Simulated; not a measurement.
The guess for SiP2 was proposed by analogy with related compounds (P-42_1m, No. 113). Its size is a guess.

```cif
data_structure
_symmetry_space_group_name_H-M 'P 1'
_symmetry_Int_Tables_number 1
_cell_length_a 4.9300
_cell_length_b 4.9300
_cell_length_c 5.5000
_cell_angle_alpha 90.000
_cell_angle_beta 90.000
_cell_angle_gamma 90.000
_cell_volume 133.68
loop_
_atom_site_label
_atom_site_type_symbol
_atom_site_fract_x
_atom_site_fract_y
_atom_site_fract_z
_atom_site_occupancy
Si1 Si 0.00000 0.00000 0.00000 1
Si2 Si 0.50000 0.50000 0.00000 1
P1 P 0.33900 0.16100 0.76200 1
P2 P 0.66100 0.83900 0.76200 1
P3 P 0.83900 0.33900 0.23800 1
P4 P 0.16100 0.66100 0.23800 1
```

These are results of an electronic-structure code, DFT PBE, scalar-relativistic, plane waves, PAW, not measurements. Cutoff 420 eV, Gaussian smearing, Γ-centred meshes. Cell and atoms relax first on a coarse mesh, the cell is then made exact in the group found at 0.06 to 0.08 Å, and last on a converged mesh; the steps can't lower the symmetry of their start. No spin polarisation.

A guess keeps its type if space group and coordination stay and the shape of the cell changes little (axis ratios within about 15 %, angles within 6°); the volume may change.

Question: Will the relaxed cell still be of the starting type?

Answer: It keeps its type. The symmetry stays P-42_1m (No. 113). The volume per atom shrinks by 2.5 %, from 22.3 to 21.7 Å³. The shortest distance goes from 2.25 Å (P–P) to 2.23 Å (P–P). The ratio c/a of the conventional cell changes by a factor of 1.01. Counting neighbours within 15 % of an atom's shortest distance, the start has P 3, Si 4 and the end P 3, Si 4.

Energies over the elements count from the elements' standard structures at the same level, with no fitted energy shifts. The references include black phosphorus.

Question: At what energy does it end?

Answer: −0.121 eV/atom.

The last run used a 6×6×6 mesh for its 6-atom cell and Gaussian smearing of 0.02 eV. No dispersion correction is applied, so the spacing and binding between layers, chains or molecules are poorly described. The reference form of P is held partly by dispersion forces, which this level lacks. A later test with randomly moved atoms came back to the same energy, though modes that don't fit the test's cell weren't probed. Another cell of the same search, in Pa-3, lies 20 meV/atom lower, so this cell isn't the stable form at this level.

Time and hardware: 3 of the runs behind this (PBE cell relaxation; inputs of 6 to 12 atoms) took 10 to 94 s of wall time each, on one thread of Intel Xeon at 2.5 GHz (Skylake/Cascade Lake). Launch command: `dft run input.yaml --threads 1 --pin off --max-ram 2560MiB --backend cpu --events-out ev --progress --plain --runs-dir out`. The hosts were shared, so the times are rough. The program was a development build.
